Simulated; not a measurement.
All numbers below come from DFT PBE, scalar-relativistic, plane waves, PAW. Settings: cutoff 420 eV, Γ-centred meshes spaced at most about 0.3 Å⁻¹, and about 0.25 Å⁻¹ or finer for metals (2π included), Gaussian smearing. No spin polarisation.

The zero of energy is the elements' standard structures at the same level (O₂ as a molecule); no fitted shifts are applied.

These are static total energies at zero pressure. The comparison covers the computed candidates alone. Kohn–Sham gaps at this level usually fall short of measured ones. The reference form of Se is held partly by dispersion forces, which this level lacks.

A search for Zn₄SeO₃ gave 5 distinct relaxed structures. Coordination counts O or Se atoms around Zn (for each partner element, those within 1.25 times its shortest distance or 1.15 times the sum of covalent radii, where it is the nearest in units of that sum or under 1.3). Cells relaxed within their symmetry can be saddle points.

Question: Which structure of Zn₄SeO₃ came out lowest?

Answer: The one with Se and O ordered on wurtzite sites, space group P6_3mc (No. 186), reached from: a cell proposed by chemical analogy. It has a = 6.936 Å, c = 5.606 Å, 14.6 Å³/atom, a gap of 0.59 eV on the mesh. Around Zn on a site of symmetry 3m lie 3 O at 2.10 Å and 1 Se at 2.46 Å; around Zn on a site of symmetry m lie 3 O at 2.00–2.02 Å and 1 Se at 2.39 Å; around Se lie 4 Zn at 2.39–2.46 Å; around O lie 4 Zn at 2.00–2.10 Å. Its energy over the elements is −1.156 eV/atom. It lies below the elements, which doesn't yet make it stable against other compounds or structures. An observed structure of this formula, if there is one, may be missing.

```
Zn Se O
1.0
     6.93615    0.00000    0.00000
    -3.46808    6.00689    0.00000
     0.00000    0.00000    5.60618
Zn Se O
8 2 6
Direct
  0.33333 0.66667 0.44891
  0.29455 0.14728 0.35897
  0.85272 0.70545 0.35897
  0.85272 0.14728 0.35897
  0.66667 0.33333 0.94891
  0.14728 0.29455 0.85897
  0.70545 0.85272 0.85897
  0.14728 0.85272 0.85897
  0.66667 0.33333 0.51056
  0.33333 0.66667 0.01056
  0.16017 0.32033 0.50287
  0.16017 0.83983 0.50287
  0.67967 0.83983 0.50287
  0.32033 0.16017 0.00287
  0.83983 0.67967 0.00287
  0.83983 0.16017 0.00287
```

Question: How much higher is the P3m1 structure with 14.7 Å³/atom and coordination Zn 4 (reached from: InGa3N4 type (P3m1))?

Answer: 62 meV/atom. It has no gap on its mesh.

Question: How much higher is the I-42m structure with 14.5 Å³/atom and coordination Zn 4 (reached from: a cell proposed by chemical analogy)?

Answer: 14 meV/atom. Its gap on the mesh is 0.48 eV.

Some types were kept out of the candidates beforehand, so the set may lack a known form.
